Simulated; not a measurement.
# LuAs: how the settings move a single-point run

How sensitive is a single-point run of LuAs to its settings? A reference run comes first, then three runs with altered input. The cell is built on a prototype (zincblende) and needn't be the phase found in nature.

Computed with an electronic-structure code (reference: DFT, PBE, plane waves, PAW, unless a step's input says otherwise).

11 further runs of the same task are left out: 4 for a known fault of the program, 7 that didn't finish.

**1. Starting point**

Symmetry: F-43m, No. 216, cubic system. The conventional cell has a = 6.311 Å, b = 6.311 Å, c = 6.311 Å, α = 90.00°, β = 90.00°, γ = 90.00°. Lu (site symmetry -43m) has 4 As at 2.73 Å as nearest neighbours. As (site symmetry -43m) has 4 Lu at 2.73 Å as nearest neighbours.

Coordinates:

```cif
data_structure
_symmetry_space_group_name_H-M 'P 1'
_symmetry_Int_Tables_number 1
_cell_length_a 4.4624
_cell_length_b 4.4624
_cell_length_c 4.4624
_cell_angle_alpha 60.000
_cell_angle_beta 60.000
_cell_angle_gamma 60.000
_cell_volume 62.83
loop_
_atom_site_label
_atom_site_type_symbol
_atom_site_fract_x
_atom_site_fract_y
_atom_site_fract_z
_atom_site_occupancy
Lu1 Lu 0.00000 0.00000 0.00000 1
As1 As 0.25000 0.25000 0.25000 1
```

**2. The reference run**

input.yaml reads:

```yaml
crystal:
  lattice:
    - [0.0, 3.1553796755, 3.1553796755]
    - [3.1553796755, 0.0, 3.1553796755]
    - [3.1553796755, 3.1553796755, 0.0]
  atoms:
    - { symbol: Lu, position: [0.0, 0.0, 0.0] }
    - { symbol: As, position: [0.25, 0.25, 0.25] }
kpoints:
  mp_grid: { grid: [6, 6, 6] }
hamiltonian:
  xc: pbe
scf:
  occupations: { method: fixed }
  n_extra_bands: 4
output:
  forces: true
  stress: true
  eigenvalues: true
  write_density: true
  write_potential: true
  elf: true
  volumetric_format: npy
```

Started as:

```bash
$ dft run input.yaml --threads 4 --pin off --max-ram 3686MiB --backend cpu --events-out ev --progress --plain --runs-dir out
```

**3. Changed: n_extra_bands 24**

Edit input.yaml of step 2 so:

```diff
@@ -14,3 +14,3 @@
   occupations: { method: fixed }
-  n_extra_bands: 4
+  n_extra_bands: 24
 output:
@@ -19,5 +19 @@
   eigenvalues: true
-  write_density: true
-  write_potential: true
-  elf: true
-  volumetric_format: npy
```

**4. Changing settings: occupations.method fermi_dirac, occupations.width 0.001**

Edit input.yaml of step 2 so:

```diff
@@ -13,3 +13,3 @@
 scf:
-  occupations: { method: fixed }
+  occupations: { method: fermi_dirac, width: 0.001 }
   n_extra_bands: 4
@@ -19,5 +19 @@
   eigenvalues: true
-  write_density: true
-  write_potential: true
-  elf: true
-  volumetric_format: npy
```

**5. Changing settings: mp_grid.grid [4, 4, 4], xc hse06, accuracy low**

Edit input.yaml of step 2 so:

```diff
@@ -9,5 +9,5 @@
 kpoints:
-  mp_grid: { grid: [6, 6, 6] }
+  mp_grid: { grid: [4, 4, 4] }
 hamiltonian:
-  xc: pbe
+  xc: hse06
 scf:
@@ -19,5 +19,2 @@
   eigenvalues: true
-  write_density: true
-  write_potential: true
-  elf: true
-  volumetric_format: npy
+accuracy: low
```

Q: Predict the outcome of this session. Wanted: for each run, ending; energy change; pressure; gap; force.

The runs gave:

```
                                                       run     ending       energy change  pressure (GPa)  gap (eV)  force (eV/Å)  cycles    time
                                                 reference  converged                   0             1.0      1.65          0.00       6   1.2 s
                                       1: n_extra_bands 24  converged        0.0 meV/atom             1.0      1.65          0.00       7   1.5 s
2: occupations.method fermi_dirac, occupations.width 0.001  converged  0.0 meV/atom (σ→0)             1.0      1.65          0.00       6  0.96 s
         3: mp_grid.grid [4, 4, 4], xc hse06, accuracy low  converged      not comparable             1.1      2.37          0.00      18    11 s
```

Times don't compare one to one where runs were asked for different outputs or read a saved state (see the inputs); cycles may leave out searches for a lower state.

Residual by cycle in the longest SCF loop of each run; runs are numbered as in the table. The quantity is the density residual dr2, in eV.

```
cycle  reference    run 1    run 2    run 3
    1    0.00266  0.00266  0.00266   0.0397
    2     4.0e-4   4.1e-4   4.0e-4   0.0211
    3     1.3e-4   1.3e-4   1.3e-4  0.00185
    4     1.2e-5   1.0e-5   1.1e-5   8.3e-4
    5     2.3e-6   2.5e-6   1.6e-6   5.8e-5
    6     7.1e-8   3.6e-8   6.7e-8   3.9e-5
    7          -   1.1e-8        -   2.3e-5
    8          -        -        -   1.1e-6
```

What this shows: Of the converged runs whose energies compare with the reference's, none moves it noticeably. Of the variants the dearest is «mp_grid.grid [4, 4, 4], xc hse06, accuracy low» (11 s), the cheapest «occupations.method fermi_dirac, occupations.width 0.001» (0.96 s), on a shared host. The gap of the reference lacks spin-orbit coupling, though the cell holds Lu.

Time and hardware: 4 timed runs behind this (inputs of 2 atoms) took 0.96 to 11 s of wall time each, on 4 threads of Arm Neoverse V1. Of these: PBE single point, 1.2 s. The machines were shared, so the times are rough. The program was a development build.
